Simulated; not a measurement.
# What a trial cell of CaRu3 relaxes into

All numbers below come from an electronic-structure code, DFT PBE, scalar-relativistic, plane waves, PAW. Cutoff 420 eV, Γ-centred k mesh, Gaussian smearing, no spin polarisation in the final step.

This is the end of a relaxation of cell and atoms.

```xyz
4
Lattice="0.0000 3.1752 3.1752 3.1752 0.0000 3.1752 3.1752 3.1752 0.0000" Properties=species:S:1:pos:R:3 pbc="T T T"
Ca    0.0000    0.0000    0.0000
Ru    3.1752    3.1752    3.1752
Ru    1.5876    1.5876    1.5876
Ru    4.7628    4.7628    4.7628
```

Energies over the elements count from the elements' standard structures at the same level, with no empirical corrections.

Q: What space group does it have?

A: Fm-3m (No. 225). Conventional cell: a = 6.350 Å. Ca has 8 Ru at 2.75 Å and 6 Ru at 3.18 Å; around Ru on Wyckoff site b (1 atom of the primitive cell) lie 8 Ru at 2.75 Å and 6 Ca at 3.18 Å; around Ru on Wyckoff site c (2 atoms of the primitive cell) lie 4 Ca at 2.75 Å, 4 Ru at 2.75 Å and 6 Ru at 3.18 Å.

Q: What is its formation energy per atom?

A: 0.60 eV/atom.

Q: Is it a metal?

A: Yes, bands cross the Fermi level on the 12×12×12 mesh.

The final run used a 12×12×12 mesh on its 4-atom cell and 0.10 eV smearing. The k mesh leaves about 4 meV/atom of noise in metals. The cell came from a trial start, so CaRu3 may not exist in this structure.

Cost: 4 runs of about 0.38 core-minutes in all, on Intel Xeon 6975P-C (Granite Rapids) (shared hosts).